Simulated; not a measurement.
Relaxed sheet of TePbSe (a trial structure of the 1T type), cell area A = 13.056 Å²:

```
Pb Se Te
1.0
     3.88269    0.00000    0.00000
    -1.94135    3.36251    0.00000
     0.00000    0.00000   32.00000
Pb Se Te
1 1 1
Cartesian
  0.0000 0.0000 16.2166
  0.0000 2.2417 17.8960
  1.9413 1.1208 13.8874
```

Level of theory: DFT PBE+D3(BJ), scalar-relativistic, plane waves, PAW. Plane waves to 420 eV, a k mesh through Γ of 12×12×1 on the computed 3-atom cell and Gaussian smearing (0.10 eV); no spin polarisation. No periodic images along c.

Under strain along x with y held, atoms relaxed, stress positive in compression; ΔE is the free energy at this smearing, of which the stress is the derivative:

```csv
strain (%),σxx (N/m),σyy (N/m),ΔE (meV/cell),thickness (Å)
-2,0.329,0.592,2.38,4.060
+2,-0.298,-0.547,2.40,3.962
```

Q: Which in-plane elastic constants follow from the stresses?

A: Central differences over Δε = 0.04 give C11 = 15.7 N/m from the stress along the strain and C12 = 28.5 N/m from the stress across it. The sheet is hexagonal, so C22 = C11: Poisson's ratio is C12/C11 = 1.82, Young's modulus (C11² − C12²)/C11 = -36 N/m and the shear modulus (C11 − C12)/2 = -6.4 N/m.

Q: Do the energies agree?

A: The second difference [ΔE(−ε) + ΔE(+ε)]/(A·ε²) = (2.38 + 2.40) meV/(13.056 Å² × 0.0004) × 16.02 N/m per eV/Å² = 14.7 N/m should equal C11 = 15.7 N/m; they differ by 6.5 %, so the constants are uncertain by about that much (finite strain steps and the basis changing with the cell). The stress in compression and in tension differ in size because of the third-order constants.

Q: The unstrained thickness between the outer atoms is 4.009 Å. How does it respond?

A: d ln t/dε = (3.962 − 4.060)/(4.009 × 0.04) = -0.61: the sheet thins as it is stretched, as its bonds turn towards the plane.

Wall time of the runs with 3 atoms in the input, where recorded: PBE+D3(BJ) cell relaxation, 2.3 min; PBE+D3(BJ) relaxation (3 runs), 2.8 to 4 min each. They ran on one thread (processor not recorded). Each time covers all that its run computed. The program was a development build.
